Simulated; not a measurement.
HICl: reading a single point

```
Cl H I
1.0
     4.04867    0.00834   -0.00825
     0.00834    4.05469    0.00320
    -0.01811    0.00703    8.89180
Cl H I
2 2 2
Cartesian
  0.1265 1.8701 1.4661
  2.4304 0.3839 7.6238
  3.8647 4.0071 8.7659
  2.1447 2.0876 0.1267
  0.2442 2.2355 5.8781
  1.9935 3.8276 2.9796
```

The numbers come from plane-wave PAW DFT: r2SCAN, no spin polarisation, 500 eV, 5×5×2 (shifted by 0, 0.5, 0.5 steps) k points, cold occupations (width 0.0216 eV). Nothing was relaxed.

What do density and ELF say about some of the short contacts?

Cl–H at 1.88 Å: least valence density 0.48 e/Å³ and ELF 0.85 there. H–H at 2.60 Å: least valence density 0.05 e/Å³ and ELF 0.05 there. I–Cl at 3.10 Å: least valence density 0.17 e/Å³ and ELF 0.15 there. These are pseudo-fields; inside the PAW spheres they differ from the all-electron ones.

Which atom feels the largest force, and which way?

The largest is on Cl2: 3.30 eV/Å, components (1.77, -0.01, 2.78). It makes 23° with the line to a nearest neighbour, H3 at 1.88 Å, pointing towards it.

What is the formation energy?

0.75 eV an atom against the elements' usual phases (free molecules for gases, crystals otherwise, with no correction for O₂ or N₂), so at this geometry it isn't bound against them. Relaxing would lower it.

Is the cell too large or too small?

The pressure is -4.0 GPa (compression positive), so with the atoms held at these fractions the cell would first shrink; the forces are large, so a full relaxation may end otherwise. The principal stresses -7.2, -3.2, -1.5 GPa differ, so its shape would change too.

Which element gives electrons and which takes them?

Bader charges in e: H +0.25 to +0.31, I -0.00 to +0.13, Cl -0.40 to -0.30. In the mean H gives up most and Cl takes most.

What happens at the Fermi level?

It is a metal, with about 7.9 states/eV a cell as the mean within 0.25 eV of the Fermi level, mostly I p (82 %) and Cl p (14 %).

Origin: a cell with some sites substituted, so it need not be a known compound. Caveats: many states at the Fermi level without spin polarisation, so a magnetic state may lie lower; the k mesh is coarse if the cell is a metal; atoms or cell far from equilibrium.

Timing: the run behind this (6 atoms in its input) took 60 s on 2 threads (processor not recorded). The program was a development build.
